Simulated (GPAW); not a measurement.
Set up this calculation in GPAW 26.7.0, as an ASE script.

- Task: electron localisation function
- Functional: optPBE-vdW
- Potentials or basis: GPAW PAW data sets (gpaw-data 1.2.1)
- Cutoff: 590 eV
- Basis: pw
- k mesh: 4 × 4 × 4
- Occupations: fermi-dirac, width 0.01 eV
- Spin: no spin polarisation
- random start of the orbitals: yes
- Maxiter: 150

TePt:

```
Pt Te
1.0
     0.00000    3.24504    3.24504
     3.24504    0.00000    3.24504
     3.24504    3.24504    0.00000
Pt Te
1 1
Direct
  0.00000 0.00000 0.00000
  0.75000 0.75000 0.75000
```

Measurements of this composition are mostly on another form, of space group No. 166.

One way to write it, as run:

run.py

```python
from ase.dft.bandgap import bandgap
from ase.io import write
from ase.spacegroup import crystal
from ase.units import Bohr
from gpaw import GPAW, PW
from gpaw.elf import elf_from_dft_calculation

# Pt 4a
# Te 4d
atoms = crystal(['Pt', 'Te'],
                basis=[[0.0, 0.0, 0.0],
                       [0.25, 0.25, 0.75]],
                spacegroup=216, setting=1,  # F-43m
                cellpar=[6.4900851, 6.4900851, 6.4900851, 90.0, 90.0, 90.0],
                primitive_cell=True)

calc = GPAW(mode=PW(590),
            xc={'name': 'optPBE-vdW', 'backend': 'libvdwxc'},
            kpts={'size': (4, 4, 4), 'gamma': True},
            occupations={'name': 'fermi-dirac', 'width': 0.01},
            nbands=22,
            convergence={'density': 1e-05, 'energy': 1e-05},
            random=True,
            maxiter=150,
            txt='gpaw.txt')
atoms.calc = calc
energy = atoms.get_potential_energy()
forces = atoms.get_forces()
calc.write('gs.gpw')
write('result.traj', atoms)
print(f'Energy: {energy:.6f} eV')
print('Forces (eV/A):')
print(forces.round(4))
print('Fermi level:', round(calc.get_fermi_level(), 4), 'eV')
print(f'Gap: {bandgap(calc)[0]:.4f} eV, direct: {bandgap(calc, direct=True)[0]:.4f} eV')

# fields on the real-space grid
write('density.cube', atoms, data=calc.get_pseudo_density() * Bohr**3)
write('potential.cube', atoms, data=calc.get_electrostatic_potential())
write('elf.cube', atoms, data=elf_from_dft_calculation(calc).data)
```

Potentials or basis: GPAW PAW data sets (gpaw-data 1.2.1), pw.

Command:

```sh
$ OMP_NUM_THREADS=1 python run.py
```

It gave:

```
Band gap on the k mesh : none (metal or under the smearing width)
```

Caveat: the k mesh is coarse (spacing up to 0.42 Å⁻¹), so the values aren't converged; the PAW data sets were made with another functional, which shifts forces and pressure a little.

It took 20 s on 1 thread of Arm Neoverse V1, with other jobs on the host, peak memory 0.18 GiB.
